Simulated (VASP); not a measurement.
## VASP inputs for Cu2S (antifluorite)

INCAR

```
LREAL = .FALSE.
ISMEAR = -1
LWAVE = .FALSE.
ISIF = 2
LCHARG = .TRUE.
PREC = Accurate
NSW = 0
NELM = 120
LELF = .TRUE.
EDIFF = 1E-7
SIGMA = 0.02
METAGGA = R2SCAN
ALGO = Normal
IBRION = -1
ENCUT = 520
NBANDS = 21
LASPH = .TRUE.
```

KPOINTS

```
KPOINTS created by Atomic Simulation Environment
0
Gamma
8 8 8
0 0 0
```

KPOINTS_OPT

```
special points
6
Reciprocal
0.0000000000 0.0000000000 0.0000000000 1
0.5000000000 0.0000000000 0.5000000000 1
0.5000000000 0.2500000000 0.7500000000 1
0.3750000000 0.3750000000 0.7500000000 1
0.5000000000 0.5000000000 0.5000000000 1
0.6250000000 0.2500000000 0.6250000000 1
```

POSCAR

```
S  Cu
 1.0000000000000000
     0.0000000000000000    2.7645764564161022    2.7645764564161022
     2.7645764564161022    0.0000000000000000    2.7645764564161022
     2.7645764564161022    2.7645764564161022    0.0000000000000000
 S   Cu
   1   2
Cartesian
 -0.0000000000000000  0.0000000000000000  0.0000000000000000
  1.3822882282080509  1.3822882282080509  1.3822882282080509
  4.1468646846241528  4.1468646846241528  4.1468646846241528
```

VASP ran with the recommended PBE PAW datasets (28 valence electrons in the cell).

Estimate the main results of this run.

gap between bands v and c 0.00 eV; least direct gap 0.00 eV; pressure 0.1 GPa.

Band v is the last that the valence electrons fill when counted band by band, and c is the next. Levels in eV from the top of v:

| point | v−1 | v | c | c+1 |
| --- | --- | --- | --- | --- |
| Γ | 0.00 | 0.00 | 0.00 | 3.65 |
| X | -1.95 | -1.74 | 1.94 | 2.22 |
| W | -1.73 | -1.73 | 4.30 | 4.88 |
| K | -1.70 | -1.55 | 2.24 | 4.43 |
| L | -0.57 | -0.57 | 0.95 | 4.86 |

The r2SCAN single point behind this (3 atoms in its input) needed 1.8 min of wall time on one MPI rank of Intel Xeon Platinum 8488C. The command was `mpirun -np 1 vasp_std`. The host was shared with other jobs.
